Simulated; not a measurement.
Computed with DFT PBE, scalar-relativistic, plane waves, PAW. All cells share a 420 eV cutoff and Γ-centred k meshes spaced at most about 0.3 Å⁻¹ (about 0.25 or finer for metals, 2π included). No spin polarisation in the final relaxations.

Temperature and zero-point effects are left out. All come from trial cells, and lower structures may exist.

Question: These unrelaxed guesses for CaHfO are each relaxed within their symmetry. Order them by the energy at which they end, lowest first.
A.

```cif
data_structure
_symmetry_space_group_name_H-M 'P4/nmm:1'
_symmetry_Int_Tables_number 129
_cell_length_a 3.3919
_cell_length_b 3.3919
_cell_length_c 7.7704
_cell_angle_alpha 90.000
_cell_angle_beta 90.000
_cell_angle_gamma 90.000
_cell_volume 89.40
loop_
_atom_site_label
_atom_site_type_symbol
_atom_site_symmetry_multiplicity
_atom_site_Wyckoff_symbol
_atom_site_fract_x
_atom_site_fract_y
_atom_site_fract_z
_atom_site_occupancy
Ca1 Ca 2 c 0.00000 0.50000 0.66800 1
Hf1 Hf 2 c 0.00000 0.50000 0.13200 1
O1 O 2 a 0.00000 0.00000 0.00000 1
```

B.

```cif
data_structure
_symmetry_space_group_name_H-M 'P4/mmm'
_symmetry_Int_Tables_number 123
_cell_length_a 3.9957
_cell_length_b 3.9957
_cell_length_c 3.4049
_cell_angle_alpha 90.000
_cell_angle_beta 90.000
_cell_angle_gamma 90.000
_cell_volume 54.36
loop_
_atom_site_label
_atom_site_type_symbol
_atom_site_symmetry_multiplicity
_atom_site_Wyckoff_symbol
_atom_site_fract_x
_atom_site_fract_y
_atom_site_fract_z
_atom_site_occupancy
Ca1 Ca 1 a 0.00000 0.00000 0.00000 1
Hf1 Hf 1 d 0.50000 0.50000 0.50000 1
O1 O 1 c 0.50000 0.50000 0.00000 1
```

C.

```cif
data_structure
_symmetry_space_group_name_H-M 'P4/nmm:1'
_symmetry_Int_Tables_number 129
_cell_length_a 3.4406
_cell_length_b 3.4406
_cell_length_c 7.7211
_cell_angle_alpha 90.000
_cell_angle_beta 90.000
_cell_angle_gamma 90.000
_cell_volume 91.40
loop_
_atom_site_label
_atom_site_type_symbol
_atom_site_symmetry_multiplicity
_atom_site_Wyckoff_symbol
_atom_site_fract_x
_atom_site_fract_y
_atom_site_fract_z
_atom_site_occupancy
Ca1 Ca 2 c 0.50000 0.00000 0.25497 1
Hf1 Hf 2 a 0.00000 0.00000 0.00000 1
O1 O 2 c 0.50000 0.00000 0.61185 1
```

D.

```cif
data_structure
_symmetry_space_group_name_H-M 'P6_3/mmc'
_symmetry_Int_Tables_number 194
_cell_length_a 4.3534
_cell_length_b 4.3534
_cell_length_c 7.0358
_cell_angle_alpha 90.000
_cell_angle_beta 90.000
_cell_angle_gamma 120.000
_cell_volume 115.48
loop_
_atom_site_label
_atom_site_type_symbol
_atom_site_symmetry_multiplicity
_atom_site_Wyckoff_symbol
_atom_site_fract_x
_atom_site_fract_y
_atom_site_fract_z
_atom_site_occupancy
Ca1 Ca 2 a 0.00000 0.00000 0.50000 1
Hf1 Hf 2 c 0.33333 0.66667 0.25000 1
O1 O 2 d 0.33333 0.66667 0.75000 1
```

Answer: B (ends in P4/mmm, 0 meV/atom), A (ends in P4/nmm, 169 meV/atom), D (ends in P6_3/mmc, 285 meV/atom), C (ends in P4/nmm, 0.70 eV/atom).

These runs have no spin–orbit coupling, which can matter for Hf. Cells relaxed within their symmetry can be saddle points. Some types were kept out of the candidates beforehand, so the set may lack a known form.

Run times: 4 of the runs behind this (PBE cell relaxation; inputs of 3 to 6 atoms) needed 89 s to 3.4 min of wall time each, on one thread of Arm Neoverse V2. Launch command: `dft run input.yaml --threads 1 --pin off --max-ram 2560MiB --backend cpu --events-out ev --progress --plain --runs-dir out`. The hosts were shared with other jobs. The program was a development build.
